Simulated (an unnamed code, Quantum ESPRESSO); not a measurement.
# F-SiC-H chair, 1 layer in a field-effect set-up, part 3 of 8

How rigid are the bands of F-SiC-H chair, 1 layer under field-effect doping?

Quantum ESPRESSO 7.5; plane-wave DFT, PBE, GBRV ultrasoft pseudopotentials; geometry by the unnamed code with PAW datasets.

So far. Step 3 (Self-consistent run: neutral sheet, no gate): The run needed 18 iterations to bring the estimated error under 1e-07 Ry.

### 6. Bands along a path: neutral sheet, no gate

The density is frozen and the levels are solved along a path.

g0.bands.in reads:

```
&control
  prefix = 'g0.bands'
  outdir = './out'
  pseudo_dir = './pseudo'
  calculation = 'bands'
  tefield = .true.
  dipfield = .true.
/
&system
  ibrav = 0
  nat = 4
  ntyp = 4
  ecutwfc = 40
  ecutrho = 200
  occupations = 'smearing'
  smearing = 'fd'
  degauss = 0.004
  edir = 3
  emaxpos = 0.216586
  eopreg = 0.01
  eamp = 0.0
  nbnd = 14
/
&electrons
  conv_thr = 1e-07
  mixing_beta = 0.4
  electron_maxstep = 120
  mixing_mode = 'local-TF'
/
ATOMIC_SPECIES
  H   1.0080  h_pbe_v1.4.uspp.F.UPF
  C   12.0110  c_pbe_v1.2.uspp.F.UPF
  Si  28.0850  si_pbe_v1.uspp.F.UPF
  F   18.9984  f_pbe_v1.4.uspp.F.UPF
CELL_PARAMETERS angstrom
  3.12767242809598 0.00000000000000 0.00000000000000
  -1.56383621404799 2.70864377744728 0.00000000000000
  0.00000000000000 0.00000000000000 25.37333333330000
ATOMIC_POSITIONS crystal
  H   0.666666666667 0.333333333333 0.434481454119
  C   0.666666666667 0.333333333333 0.478119888269
  Si  0.333333333333 0.666666666667 0.500195505871
  F   0.333333333333 0.666666666667 0.563162163740
K_POINTS crystal_b
4
  0.0000000000 0.0000000000 0.0000000000 14
  0.5000000000 0.0000000000 0.0000000000 14
  0.3333333333 0.3333333333 0.0000000000 14
  0.0000000000 0.0000000000 0.0000000000 1
```

The run is started by

```bash
$ cp -r out/g0.save out/g0.bands.save
$ cp out/g0.xml out/g0.bands.xml
$ OMP_NUM_THREADS=1 mpirun -n 2 pw.x -nk 2 -in g0.bands.in > g0.bands.out
```

Log:

```text
[banner, memory and clock lines left out]
Program PWSCF v.7.5 starts

          URL

     Presently no symmetry can be used with electric field

     Atomic positions and unit cell read from directory:
     ./out/g0.bands.save/

     G-vector sticks info

     bravais-lattice index     =            0
     lattice parameter (alat)  =       5.9104  a.u.
     unit-cell volume          =    1450.5987 (a.u.)^3
     number of atoms/cell      =            4
     number of atomic types    =            4
     number of electrons       =        16.00
     number of Kohn-Sham states=           14
     kinetic-energy cutoff     =      40.0000  Ry
     charge density cutoff     =     200.0000  Ry
     Exchange-correlation=  SLA  PW   PBX  PBC
                           (   1   4   3   4   0   0   0)

     celldm(1)=   5.910444  celldm(2)=   0.000000  celldm(3)=   0.000000
     celldm(4)=   0.000000  celldm(5)=   0.000000  celldm(6)=   0.000000

     crystal axes: (cart. coord. in units of alat)
               a(1) = (   1.000000   0.000000   0.000000 )
               a(2) = (  -0.500000   0.866025   0.000000 )
               a(3) = (   0.000000   0.000000   8.112529 )

     reciprocal axes: (cart. coord. in units 2 pi/alat)
               b(1) = (  1.000000  0.577350 -0.000000 )
               b(2) = (  0.000000  1.154701  0.000000 )
               b(3) = (  0.000000 -0.000000  0.123266 )

     PseudoPot. # 1 for H  read from file:
     ./pseudo/h_pbe_v1.4.uspp.F.UPF
     Pseudo is Ultrasoft, Zval =  1.0
     Generated by new atomic code, or converted to UPF format
     Using radial grid of  615 points,  2 beta functions with:
                l(1) =   0
                l(2) =   0
     Q(r) pseudized with  8 coefficients,  rinner =    0.700

     PseudoPot. # 2 for C  read from file:
     ./pseudo/c_pbe_v1.2.uspp.F.UPF
     Pseudo is Ultrasoft + core correction, Zval =  4.0
     Generated by new atomic code, or converted to UPF format
     Using radial grid of  721 points,  4 beta functions with:
                l(1) =   0
                l(2) =   0
                l(3) =   1
                l(4) =   1
     Q(r) pseudized with  8 coefficients,  rinner =    1.100   1.100   1.100

     PseudoPot. # 3 for Si read from file:
     ./pseudo/si_pbe_v1.uspp.F.UPF
     Pseudo is Ultrasoft + core correction, Zval =  4.0
     Generated by new atomic code, or converted to UPF format
     Using radial grid of  899 points,  6 beta functions with:
                l(1) =   0
                l(2) =   0
                l(3) =   1
                l(4) =   1
                l(5) =   2
                l(6) =   2
     Q(r) pseudized with  8 coefficients,  rinner =    0.900   0.900   0.900
                                                       0.900   0.900

     PseudoPot. # 4 for F  read from file:
     ./pseudo/f_pbe_v1.4.uspp.F.UPF
     Pseudo is Ultrasoft, Zval =  7.0
     Generated by new atomic code, or converted to UPF format
     Using radial grid of  799 points,  4 beta functions with:
                l(1) =   0
                l(2) =   0
                l(3) =   1
                l(4) =   1
     Q(r) pseudized with  8 coefficients,  rinner =    0.950   0.950   0.950

     atomic species   valence    mass     pseudopotential
     H                 1.00     1.00800     H ( 1.00)
     C                 4.00    12.01100     C ( 1.00)
     Si                4.00    28.08500     Si( 1.00)
     F                 7.00    18.99840     F ( 1.00)

     No symmetry found

   Cartesian axes

     site n.     atom                  positions (alat units)
         1        H      tau(   1) = (   0.5000000   0.2886751   3.5247434  )
         2        C      tau(   2) = (   0.5000000   0.2886751   3.8787615  )
         3        Si     tau(   3) = (  -0.0000000   0.5773503   4.0578506  )
         4        F      tau(   4) = (  -0.0000000   0.5773503   4.5686694  )

     number of k points=    43  Fermi-Dirac smearing, width (Ry)=  0.0040
                       cart. coord. in units 2pi/alat
        k(    1) = (   0.0000000   0.0000000   0.0000000), wk =   0.0465116
        k(    2) = (   0.0357143   0.0206197   0.0000000), wk =   0.0465116
        k(    3) = (   0.0714286   0.0412393   0.0000000), wk =   0.0465116
        k(    4) = (   0.1071429   0.0618590   0.0000000), wk =   0.0465116
        k(    5) = (   0.1428571   0.0824786   0.0000000), wk =   0.0465116
        k(    6) = (   0.1785714   0.1030983   0.0000000), wk =   0.0465116
        k(    7) = (   0.2142857   0.1237179   0.0000000), wk =   0.0465116
        k(    8) = (   0.2500000   0.1443376   0.0000000), wk =   0.0465116
        k(    9) = (   0.2857143   0.1649572   0.0000000), wk =   0.0465116
        k(   10) = (   0.3214286   0.1855769   0.0000000), wk =   0.0465116
        k(   11) = (   0.3571429   0.2061965   0.0000000), wk =   0.0465116
        k(   12) = (   0.3928571   0.2268162   0.0000000), wk =   0.0465116
        k(   13) = (   0.4285714   0.2474358   0.0000000), wk =   0.0465116
        k(   14) = (   0.4642857   0.2680555   0.0000000), wk =   0.0465116
        k(   15) = (   0.5000000   0.2886751   0.0000000), wk =   0.0465116
        k(   16) = (   0.4880952   0.3092948   0.0000000), wk =   0.0465116
        k(   17) = (   0.4761905   0.3299144   0.0000000), wk =   0.0465116
        k(   18) = (   0.4642857   0.3505341   0.0000000), wk =   0.0465116
        k(   19) = (   0.4523810   0.3711537   0.0000000), wk =   0.0465116
        k(   20) = (   0.4404762   0.3917734   0.0000000), wk =   0.0465116
        k(   21) = (   0.4285714   0.4123930   0.0000000), wk =   0.0465116
        k(   22) = (   0.4166667   0.4330127   0.0000000), wk =   0.0465116
        k(   23) = (   0.4047619   0.4536324   0.0000000), wk =   0.0465116
        k(   24) = (   0.3928571   0.4742520   0.0000000), wk =   0.0465116
        k(   25) = (   0.3809524   0.4948717   0.0000000), wk =   0.0465116
        k(   26) = (   0.3690476   0.5154913   0.0000000), wk =   0.0465116
        k(   27) = (   0.3571429   0.5361110   0.0000000), wk =   0.0465116
        k(   28) = (   0.3452381   0.5567306   0.0000000), wk =   0.0465116
        k(   29) = (   0.3333333   0.5773503   0.0000000), wk =   0.0465116
        k(   30) = (   0.3095238   0.5361110   0.0000000), wk =   0.0465116
        k(   31) = (   0.2857143   0.4948717   0.0000000), wk =   0.0465116
        k(   32) = (   0.2619048   0.4536324   0.0000000), wk =   0.0465116
        k(   33) = (   0.2380952   0.4123930   0.0000000), wk =   0.0465116
        k(   34) = (   0.2142857   0.3711537   0.0000000), wk =   0.0465116
        k(   35) = (   0.1904762   0.3299144   0.0000000), wk =   0.0465116
[...]
k = 0.0714 0.0412 0.0000 (  6127 PWs)   bands (ev):

   -28.5988 -18.6666 -12.1474  -9.4968  -8.5824  -8.5687  -5.9022  -5.6027
    -1.8700   0.0032   0.3879   1.9096   2.6508   2.9885

          k = 0.1071 0.0619 0.0000 (  6129 PWs)   bands (ev):

   -28.5879 -18.5768 -12.1082  -9.5397  -8.6223  -8.5940  -6.3166  -5.7075
    -1.7471   0.1566   0.5604   2.0035   2.5976   3.1184

          k = 0.1429 0.0825 0.0000 (  6131 PWs)   bands (ev):

   -28.5733 -18.4524 -12.0574  -9.6066  -8.6753  -8.6279  -6.7971  -5.8385
    -1.5777   0.2819   0.7183   2.0421   2.7444   3.2988

          k = 0.1786 0.1031 0.0000 (  6140 PWs)   bands (ev):

   -28.5559 -18.2948 -11.9996  -9.7035  -8.7451  -8.6688  -7.2864  -5.9843
    -1.3638   0.3067   0.8768   2.0465   3.0800   3.5283

          k = 0.2143 0.1237 0.0000 (  6184 PWs)   bands (ev):

   -28.5364 -18.1062 -11.9421  -9.8383  -8.8467  -8.7150  -7.7238  -6.1348
    -1.1087   0.1903   1.1043   2.0441   3.4876   3.7949

          k = 0.2500 0.1443 0.0000 (  6184 PWs)   bands (ev):

   -28.5157 -17.8897 -11.8963 -10.0189  -9.0022  -8.7641  -8.0455  -6.2813
    -0.8204  -0.0035   1.3976   2.0060   3.8859   4.0696

          k = 0.2857 0.1650 0.0000 (  6186 PWs)   bands (ev):

   -28.4950 -17.6501 -11.8813 -10.2433  -9.2015  -8.8137  -8.2277  -6.4172
    -0.5411  -0.1785   1.7071   1.9481   4.2557   4.3424

          k = 0.3214 0.1856 0.0000 (  6188 PWs)   bands (ev):

   -28.4752 -17.3943 -11.9259 -10.4783  -9.3928  -8.8615  -8.3126  -6.5377
    -0.5442  -0.0385   1.7175   2.1967   4.5472   4.6748

          k = 0.3571 0.2062 0.0000 (  6182 PWs)   bands (ev):

   -28.4574 -17.1328 -12.0580 -10.6640  -9.5460  -8.9047  -8.3477  -6.6394
    -0.7171   0.2989   1.6015   2.6200   4.7424   5.0177

          k = 0.3929 0.2268 0.0000 (  6196 PWs)   bands (ev):

   -28.4425 -16.8817 -12.2675 -10.7686  -9.6596  -8.9411  -8.3597  -6.7202
    -0.8760   0.6027   1.5663   3.0755   4.7773   5.1585

          k = 0.4286 0.2474 0.0000 (  6202 PWs)   bands (ev):

   -28.4313 -16.6649 -12.4947 -10.8111  -9.7381  -8.9687  -8.3616  -6.7786
    -0.9975   0.7608   1.7159   3.5068   4.5387   5.1692

          k = 0.4643 0.2681 0.0000 (  6216 PWs)   bands (ev):

   -28.4243 -16.5135 -12.6677 -10.8234  -9.7845  -8.9858  -8.3604  -6.8139
    -1.0732   0.7901   1.9877   3.6994   4.4060   5.1962

          k = 0.5000 0.2887 0.0000 (  6224 PWs)   bands (ev):

   -28.4219 -16.4584 -12.7324 -10.8254  -9.7999  -8.9917  -8.3596  -6.8257
    -1.0988   0.7886   2.1363   3.6335   4.5119   5.2146

          k = 0.4881 0.3093 0.0000 (  6218 PWs)   bands (ev):

   -28.4217 -16.4546 -12.7281 -10.8230  -9.8000  -9.0034  -8.3559  -6.8575
    -1.0593   0.8082   2.1428   3.6413   4.5042   5.1993

          k = 0.4762 0.3299 0.0000 (  6222 PWs)   bands (ev):

   -28.4209 -16.4433 -12.7156 -10.8160  -9.8005  -9.0377  -8.3454  -6.9485
    -0.9463   0.8683   2.1621   3.6647   4.4723   5.1445

          k = 0.4643 0.3505 0.0000 (  6214 PWs)   bands (ev):

   -28.4197 -16.4248 -12.6950 -10.8045  -9.8020  -9.0924  -8.3303  -7.0872
    -0.7749   0.9732   2.1940   3.7029   4.3882   5.0615

          k = 0.4524 0.3712 0.0000 (  6234 PWs)   bands (ev):

   -28.4180 -16.3994 -12.6669 -10.7888  -9.8058  -9.1646  -8.3133  -7.2578
    -0.5663   1.1287   2.2383   3.7528   4.2252   5.0090

          k = 0.4405 0.3918 0.0000 (  6222 PWs)   bands (ev):

   -28.4160 -16.3678 -12.6322 -10.7695  -9.8143  -9.2503  -8.2967  -7.4435
    -0.3423   1.3409   2.2944   3.7924   4.0166   5.0122

          k = 0.4286 0.4124 0.0000 (  6228 PWs)   bands (ev):

   -28.4137 -16.3309 -12.5920 -10.7472  -9.8316  -9.3441  -8.2836  -7.6283
    -0.1207   1.6111   2.3616   3.6521   3.9666   5.0567

          k = 0.4167 0.4330 0.0000 (  6234 PWs)   bands (ev):

   -28.4112 -16.2897 -12.5480 -10.7231  -9.8646  -9.4365  -8.2778  -7.7971
     0.0892   1.9304   2.4385   3.3832   4.0524   5.1283

          k = 0.4048 0.4536 0.0000 (  6246 PWs)   bands (ev):

   -28.4087 -16.2458 -12.5021 -10.6985  -9.9212  -9.5150  -8.2868  -7.9345
     0.2864   2.2712   2.5206   3.1244   4.1666   5.2184

          k = 0.3929 0.4743 0.0000 (  6254 PWs)   bands (ev):

   -28.4062 -16.2008 -12.4570 -10.6758 -10.0024  -9.5714  -8.3203  -8.0254
     0.4740   2.5380   2.5650   3.0108   4.2983   5.3208

          k = 0.3810 0.4949 0.0000 (  6244 PWs)   bands (ev):

   -28.4039 -16.1571 -12.4157 -10.6584 -10.0952  -9.6082  -8.3763  -8.0695
     0.6562   2.3902   2.6945   3.2392   4.4446   5.4263

          k = 0.3690 0.5155 0.0000 (  6242 PWs)   bands (ev):

   -28.4018 -16.1172 -12.3816 -10.6503 -10.1792  -9.6326  -8.4358  -8.0855
     0.8356   2.1555   2.7979   3.5610   4.6012   5.5092

          k = 0.3571 0.5361 0.0000 (  6238 PWs)   bands (ev):

   -28.4002 -16.0844 -12.3575 -10.6538 -10.2381  -9.6498  -8.4831  -8.0899
     1.0113   1.9257   2.8873   3.8300   4.7547   5.5164

          k = 0.3452 0.5567 0.0000 (  6260 PWs)   bands (ev):

   -28.3992 -16.0620 -12.3446 -10.6640 -10.2675  -9.6612  -8.5122  -8.0903
     1.1715   1.7292   2.9550   3.9919   4.8725   5.4808

          k = 0.3333 0.5774 0.0000 (  6258 PWs)   bands (ev):

   -28.3988 -16.0537 -12.3412 -10.6698 -10.2748  -9.6656  -8.5219  -8.0901
     1.2547   1.6334   2.9829   4.0383   4.9159   5.4695

          k = 0.3095 0.5361 0.0000 (  6256 PWs)   bands (ev):

   -28.4005 -16.0929 -12.3418 -10.6387 -10.2624  -9.6417  -8.4858  -8.0923
     1.0418   1.8969   2.8298   3.9695   4.7791   5.3149

          k = 0.2857 0.4949 0.0000 (  6246 PWs)   bands (ev):

   -28.4060 -16.2198 -12.3086 -10.5620 -10.2377  -9.5600  -8.3860  -8.0976
     0.7928   2.2437   2.4418   3.8811   4.4619   4.8828

          k = 0.2619 0.4536 0.0000 (  6236 PWs)   bands (ev):

   -28.4158 -16.4309 -12.2152 -10.4897 -10.1736  -9.4272  -8.2470  -8.0851
     0.6132   1.8268   2.6633   3.7573   3.9633   4.5902

          k = 0.2381 0.4124 0.0000 (  6202 PWs)   bands (ev):

   -28.4298 -16.7037 -12.0793 -10.4375 -10.0416  -9.2694  -8.1806  -7.9392
     0.4841   1.2960   2.7960   3.4043   3.6996   4.4480

          k = 0.2143 0.3712 0.0000 (  6216 PWs)   bands (ev):

   -28.4478 -17.0096 -11.9487 -10.3632  -9.8513  -9.1142  -8.1739  -7.6672
     0.3145   0.8897   2.6264   2.9211   3.6016   4.6105

          k = 0.1905 0.3299 0.0000 (  6218 PWs)   bands (ev):

   -28.4690 -17.3233 -11.8695 -10.2397  -9.6068  -8.9793  -8.1506  -7.3406
    -0.0253   0.7323   2.2317   2.6309   3.3743   4.7912

          k = 0.1667 0.2887 0.0000 (  6198 PWs)   bands (ev):

   -28.4925 -17.6261 -11.8557 -10.0816  -9.3176  -8.8718  -8.0705  -6.9885
    -0.4355   0.7030   1.8013   2.4457   3.1204   4.3781

          k = 0.1429 0.2474 0.0000 (  6182 PWs)   bands (ev):

   -28.5169 -17.9050 -11.8911  -9.9197  -9.0339  -8.7910  -7.8776  -6.6369
    -0.8233   0.6790   1.4240   2.3124   2.8719   4.0174

          k = 0.1190 0.2062 0.0000 (  6154 PWs)   bands (ev):

   -28.5408 -18.1512 -11.9526  -9.7740  -8.8249  -8.7294  -7.5249  -6.3098
    -1.1636   0.5986   1.1250   2.2343   2.6346   3.6950

          k = 0.0952 0.1650 0.0000 (  6152 PWs)   bands (ev):

   -28.5628 -18.3586 -12.0217  -9.6546  -8.7024  -8.6747  -7.0421  -6.0268
    -1.4484   0.4410   0.8920   2.2024   2.4467   3.4139

          k = 0.0714 0.1237 0.0000 (  6138 PWs)   bands (ev):

   -28.5815 -18.5233 -12.0858  -9.5660  -8.6374  -8.6182  -6.5097  -5.8011
    -1.6737   0.2474   0.6675   2.0951   2.4493   3.1864

          k = 0.0476 0.0825 0.0000 (  6128 PWs)   bands (ev):

   -28.5958 -18.6425 -12.1368  -9.5077  -8.5916  -8.5774  -6.0134  -5.6393
    -1.8370   0.0544   0.4418   1.9457   2.5922   3.0197

          k = 0.0238 0.0412 0.0000 (  6121 PWs)   bands (ev):

   -28.6048 -18.7147 -12.1693  -9.4757  -8.5595  -8.5550  -5.6481  -5.5429
    -1.9364  -0.1161   0.2793   1.8409   2.7440   2.9062

          k = 0.0000 0.0000 0.0000 (  6127 PWs)   bands (ev):

   -28.6078 -18.7389 -12.1804  -9.4656  -8.5479  -8.5479  -5.5109  -5.5109
    -1.9698  -0.1915   0.2242   1.8042   2.8241   2.8241

     XML data file, pseudopotentials, collected wavefunctions

[key lines of the parts left out:]
Dipole field         -0.0033 Ry au,
```

Read from the output:

| Item | Value |
| --- | --- |
| valence top, on the run's zero | -5.511 eV |
| conduction bottom, on the run's zero | -1.970 eV |
| gap by band count | 3.541 eV |

Band numbers count within the set of bands kept for display. Electronic bands along the path, in eV, zero at the highest filled level of the SCF mesh; v1 is the highest filled band, c1 the lowest empty one:

```csv
point,v4,v3,v2,v1,c1,c2,c3
Γ,-3.04,-3.04,0.00,0.00,3.54,5.32,5.73
halfway,-3.49,-3.26,-2.54,-0.77,4.69,5.50,6.91
M,-4.29,-3.48,-2.85,-1.32,4.41,6.30,7.64
halfway,-4.36,-3.93,-2.77,-2.29,5.60,7.44,7.95
K,-4.77,-4.16,-3.01,-2.58,6.76,7.14,8.49
halfway,-3.81,-3.36,-2.56,-1.48,5.07,6.21,7.31
Γ,-3.04,-3.04,0.00,0.00,3.54,5.32,5.73
```

The electronic bands as a text plot (rows in eV, shown from -7.2 to 5.7 only):

```
    5.5 |+++++   ++++++           ++               +         ++++
    4.9 |          +++++        ++                  ++++
    4.4 |       +++     ++++++++                        +
    3.8 |  +++++                                         +++++
    3.3 |++                                                   +++
    2.8 |
    2.2 |
    1.7 |
    1.1 |
    0.6 |
    0.1 |*****                                               ****
   -0.5 |  ** *****                                      *****
   -1.0 |    *     ********                           ***  **
   -1.6 |     ***          ******                   **   **
   -2.1 |        **              ***             ***    *
   -2.6 |          *************************************
   -3.2 |*****************            ******        *************
   -3.7 |**        ****   **********          **********      ***
   -4.3 |  *********   ***********************   ***  ********
   -4.8 |           ***               ****************
   -5.3 |              *********************
   -5.9 |
   -6.4 |***************                       ******************
   -7.0 |               ***********************
         Γ                   M           K                      Γ
```

Along this path the valence top lies at Γ and the conduction bottom at Γ.

(Continued in part 4 of 8.)

[Logs are printed without paths, hosts, clocks, repeated set-up lines and the standing remarks that a program may print on its own settings, such as how far it seeks lower states.]

[Hosts, paths, dates, database ids (printed as entryN), source tags and the programs' standing remarks are cut or masked in the printed files.]

[Maps of the electrostatic potential energy from the unnamed code leave out the sawtooth potential of an applied field or a dipole correction, so their vacuum need not be flat; planar profiles and work functions include it.]
